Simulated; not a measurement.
# YbO (CsCl type): a single-point run

The task is a single-point run on YbO (CsCl type). The structure is shown as the input types it.

Program: an electronic-structure code. Level of theory: DFT PBE, scalar-relativistic, plane waves, PAW. These are calculated values, not measurements.

1 further run of the same task is left out (it didn't finish).

## 1. Starting point

The structure is cubic, space group Pm-3m (No. 221). The conventional cell has a = 2.975 Å, b = 2.975 Å, c = 2.975 Å, α = 90.00°, β = 90.00°, γ = 90.00°. Yb (site symmetry m-3m) has 8 O at 2.58 Å as nearest neighbours. O (site symmetry m-3m) has 8 Yb at 2.58 Å as nearest neighbours.

As a file:

```cif
data_structure
_symmetry_space_group_name_H-M 'P 1'
_symmetry_Int_Tables_number 1
_cell_length_a 2.9751
_cell_length_b 2.9751
_cell_length_c 2.9751
_cell_angle_alpha 90.000
_cell_angle_beta 90.000
_cell_angle_gamma 90.000
_cell_volume 26.33
loop_
_atom_site_label
_atom_site_type_symbol
_atom_site_fract_x
_atom_site_fract_y
_atom_site_fract_z
_atom_site_occupancy
Yb1 Yb 0.00000 0.00000 0.00000 1
O1 O 0.50000 0.50000 0.50000 1
```

## 2. The run

Input file input.yaml:

```yaml
crystal:
  lattice:
    - [2.9750668702, 0.0, 0.0]
    - [0.0, 2.9750668702, 0.0]
    - [0.0, 0.0, 2.9750668702]
  atoms:
    - { symbol: Yb, position: [0.0, 0.0, 0.0] }
    - { symbol: O, position: [0.5, 0.5, 0.5] }
basis:
  ecutwfc: 420
  ecutrho_ratio: 4
kpoints:
  mp_grid: { grid: [1, 1, 1] }
hamiltonian:
  xc: pbe
scf:
  occupations: { method: gaussian, width: 0.05 }
  max_iter: 80
output:
  forces: true
  stress: true
```

Started as:

```
$ dft run input.yaml --threads 2 --pin off --max-ram 2662MiB --backend cpu --events-out ev --progress --plain --runs-dir out
```

What happens when this is run?

This run ends as converged. It gives a pressure of 78 GPa, which is large; a structure far from rest gives such values too, whatever the setting.

The suspect setting: kpoints.mp_grid.grid is [1, 1, 1]. One k-point can't sample the Brillouin zone of so small a cell.

To check: set kpoints.mp_grid.grid to [12, 12, 12].

Cost: of two timed runs behind this (inputs of 2 atoms), the shorter needed 0.49 s of wall time and the longer 1.9 s, on 2 threads of Arm Neoverse V1. For example: PBE single point, 1.9 s. The hosts were shared, and the program was a development build.
